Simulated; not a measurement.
An input for a plane-wave PAW code:

```yaml
crystal:
  lattice:
    - [4.1545574976, 0.0, 0.0]
    - [0.0, 4.1545574976, 0.0]
    - [0.0, 0.0, 4.1545574976]
  atoms:
    - { symbol: Gd, position: [0.0, 0.0, 0.0], spin: 7.73 }
    - { symbol: Pd, position: [0.0, 0.5, 0.5] }
    - { symbol: Pd, position: [0.5, 0.5, 0.0] }
    - { symbol: Pd, position: [0.5, 0.0, 0.5] }
basis:
  ecutwfc: 420
  ecutrho_ratio: 4
kpoints:
  mp_grid: { grid: [8, 8, 8] }
hamiltonian:
  xc: pbe
  hubbard: { sites: [{ species: Gd, l: f, u_eff: 5.0 }] }
scf:
  occupations: { method: gaussian, width: 0.05 }
  lower_state_search: "off"
output:
  forces: true
  stress: true
  eigenvalues: true
  populations: true
  hubbard: { sites: [{ species: Gd, l: f }] }
  dos: { projected: true, de: 0.02 }
magnetization:
  spin_polarized: true
checkpoint:
  read: start.run
```

Launched as:
```sh
dft run input.yaml --threads 4 --pin off --max-ram 7168MiB --backend cpu --events-out ev --progress --plain --runs-dir out
```

The folder start.run holds the converged state of an earlier run on the same cell; the run starts from that state's density and uses only the symmetry operations that the state has.

The start was a prototype's sites filled with these elements; the Crystallography Open Database holds the compound in this structure.

About how long does the run take on 4 threads of AMD EPYC 9R45 96-Core Processor (Zen 5), with other jobs on the host, and how much memory does it need?

About 1.6 s, with a peak of 0.65 GiB.

The output:

```
Gd: projections on atomic orbitals take those of the free atom [Kr 4d10] 4f7 5s2 5p6 5d1 6s2, of charge +0.00 (hamiltonian.pseudopotentials.projection_atoms); the dataset's partial waves leave at most 2.5e-4 of an orbital's norm unspanned inside its sphere
Pd: projections on atomic orbitals take those of the free atom [Ar 3d10] 4s2 4p6 4d10, of charge +0.00 (hamiltonian.pseudopotentials.projection_atoms); the dataset's partial waves leave at most 1.0e-5 of an orbital's norm unspanned inside its sphere
Pseudopotentials: kind: paw
Pseudopotential: Gd, paw, valence charge 18, recommended cutoff 420 eV (normal), Gd.paw
Pseudopotential: Pd, paw, valence charge 18, recommended cutoff 420 eV (normal), Pd.paw
Crystal: 4 atoms, lattice volume = 71.709 Å³
Basis set: ecut = 420 eV, 1365 PW (Γ), exchange–correlation on 60×60×60 points (8 copies of the dense FFT grid, shifted against one another)
Bands: 48, of which v1, the nominal top of the filled ones, is band 36 counted from 1 (35 counted from 0)
Symmetry: 48 space group operations
Space group: Pm-3m (ITA 221), of the structure as read, at distance tolerance 4.2e-5 Å
Magnetic group: BNS 221.92 (UNI 1594), of the structure as read, at distance tolerance 4.2e-5 Å
k-points: 35 of 512
Initial density: read from a saved state, or passed on in memory by an earlier SCF of this step, an earlier step, the calling program or the single point that the run made first
Starting moments: Σ|m| = 7.73 μB on 1 of 4 sites; this step starts from the density that it was given
Initial wavefunctions: pseudopotential atomic-orbital guess
Functional: x = pbe(κ = 0.804, μ = 0.21951), c = pbe(β = 0.06672)
iter 1 solved again at ethr=5.10e-7 eV; its pass at ethr=3.10e-3 eV (dr2=3.67e-4 eV) is discarded
```

```
SCF iter   1: F=—  HF=-30253.954330 eV  |F-HF|=—  |Δ(HF+E_count)|=         —  Δρ=6.12e-4 (↑3.39e-5 ↓6.12e-4)  dr2=4.02e-4  dr2_m=6.16e-5  M=7.007 μB ∫|m|=7.235 μB
SCF iter   2: F=—  HF=-30253.954274 eV  |F-HF|=—  |Δ(HF+E_count)|=   5.67e-5  Δρ=4.05e-4 (↑1.05e-4 ↓4.05e-4)  dr2=1.18e-4  dr2_m=3.99e-5  M=7.008 μB ∫|m|=7.234 μB
SCF iter   3: F=—  HF=-30253.954258 eV  |F-HF|=—  |Δ(HF+E_count)|=   1.57e-5  Δρ=1.44e-4 (↑4.32e-5 ↓1.44e-4)  dr2=2.62e-5  dr2_m=4.21e-6  M=7.009 μB ∫|m|=7.231 μB
SCF iter   4: F=—  HF=-30253.954256 eV  |F-HF|=—  |Δ(HF+E_count)|=   2.15e-6  Δρ=3.09e-5 (↑3.09e-5 ↓2.03e-5)  dr2=1.98e-6  dr2_m=2.32e-7  M=7.010 μB ∫|m|=7.230 μB
SCF iter   5: F=—  HF=-30253.954256 eV  |F-HF|=—  |Δ(HF+E_count)|=   2.20e-7  Δρ=1.62e-5 (↑1.35e-5 ↓1.62e-5)  dr2=6.39e-7  dr2_m=2.07e-8  M=7.010 μB ∫|m|=7.229 μB
SCF iter   6: F=-30253.954256 eV  HF=-30253.954256 eV  |F-HF|=2.08e-8  |Δ(HF+E_count)|=   1.01e-7  Δρ=4.46e-6 (↑4.46e-6 ↓3.16e-6)  dr2=3.11e-8  dr2_m=1.39e-9  M=7.010 μB ∫|m|=7.229 μB
```

```
SCF 1 converged in 6 iterations: F = -30253.954256 eV  dr2 = 3.11e-8
SCF converged after 6 iterations
Magnetization: 7.0097 μB (39.5049 up, 32.4951 down)
Absolute magnetization: 7.2293 μB (∫|ρ↑−ρ↓|, with the PAW one-centre terms)
Per-site moments (μB) at R_I (Å): [(7.01568, 1.21181), (-0.03365, 1.21181), (-0.03365, 1.21181), (-0.03365, 1.21181)]
Free energy (F): -30253.954256 eV
E sigma→0 (E₀):  -30253.953051 eV
Entropy (-TS):   -0.002409 eV (-0.602 meV/atom)
Fermi energy:    17.578999 eV
--- Forces (eV/Å), atoms counted from 1 ---
  atom   1  Gd     0.00000000     0.00000000     0.00000000
  atom   2  Pd     0.00000000     0.00000000     0.00000000
  atom   3  Pd     0.00000000     0.00000000     0.00000000
  atom   4  Pd     0.00000000     0.00000000     0.00000000
--- Stress (GPa, compression-positive) ---
       -0.092297       0.000000       0.000000
        0.000000      -0.092297       0.000000
        0.000000       0.000000      -0.092297
  P = ⅓ Tr σ = -0.0923 GPa (-0.923 kbar)
--- Löwdin populations: 4 sites ---
  site symbol       q [e]    m [muB]
     0     Gd     19.0075     7.1068
     1     Pd     17.3826    -0.0286
     2     Pd     17.3826    -0.0286
     3     Pd     17.3826    -0.0286
--- Occupation matrices: 1 shell (run DFT+U table (all-electron-ortho-atomic); ε = 1.10e-2) ---
  Gd0 f_4F up     Tr n = 6.9981  λ = 1.000 1.000 1.000 1.000 1.000 1.000 1.000
  Gd0 f_4F dn     Tr n = 0.0455  λ = 0.005 0.005 0.005 0.007 0.008 0.008 0.008
```

In short (PBE+U): pressure -0.1 GPa, gap on the mesh zero (metallic), site spin moments Gd 7.02 μB.

No spin–orbit coupling, a notable omission for heavy elements. Site moments are of spin, integrated over atomic spheres.
